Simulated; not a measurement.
# LuCuTe2: the cost of one run

Program: an electronic-structure code. Level of theory: DFT PBEsol + D3(BJ), scalar-relativistic, plane waves, PAW. These are calculated values, not measurements.

## (1) The structure to begin with

The structure is trigonal, space group P-3m1 (No. 164). Conventional cell: a = 4.218 Å, b = 4.218 Å, c = 6.638 Å, α = 90.00°, β = 90.00°, γ = 120.00°. Cu (site symmetry -3m) has 6 Te at 2.87 Å as nearest neighbours. Around Lu (site symmetry -3m) lie 6 Te at 3.03 Å and 2 Cu at 3.32 Å. Around Te (site symmetry 3m) lie 3 Cu at 2.87 Å and 3 Lu at 3.03 Å.

As a file:

```
Cu Lu Te
1.0
     4.21776    0.00000    0.00000
    -2.10888    3.65269    0.00000
     0.00000    0.00000    6.63799
Cu Lu Te
1 1 2
Direct
  0.00000 0.00000 0.50000
  0.00000 0.00000 0.00000
  0.33333 0.66667 0.27260
  0.66667 0.33333 0.72740
```

An earlier run at PBE left this cell at 25.566 Å³/atom and -0.17 GPa (6×6×4 mesh), mesh gap 0.34 eV.

## (2) At the given cell

input.yaml reads:

```yaml
crystal:
  lattice:
    - [4.2177597338, 0.0, 0.0]
    - [-2.1088798669, 3.6526870765, 0.0]
    - [0.0, 0.0, 6.6379891826]
  atoms:
    - { symbol: Cu, position: [0.0, 0.0, 0.5] }
    - { symbol: Lu, position: [0.0, 0.0, 0.0] }
    - { symbol: Te, position: [0.3333333333, 0.6666666667, 0.2725999692] }
    - { symbol: Te, position: [0.6666666667, 0.3333333333, 0.7274000308] }
basis:
  ecutwfc: 420
  ecutrho_ratio: 4
kpoints:
  mp_grid: { grid: [6, 6, 4] }
hamiltonian:
  xc: pbesol
  dispersion: d3bj
scf:
  occupations: { method: gaussian, width: 0.05 }
output:
  forces: true
  stress: true
  eigenvalues: true
relax:
  f_tol: 0.02
  max_steps: 40
  cell: { stress_tol: 0.2, fix: [volume] }
```

Started as:

```console
$ dft run input.yaml --threads 4 --pin off --max-ram 6144MiB --backend cpu --events-out ev --progress --plain --runs-dir out
```

**Question.** How long does this run take on 4 threads of Arm Neoverse V1, shared host, and how much memory does it need?

About 11 s, with a peak of 0.53 GiB.
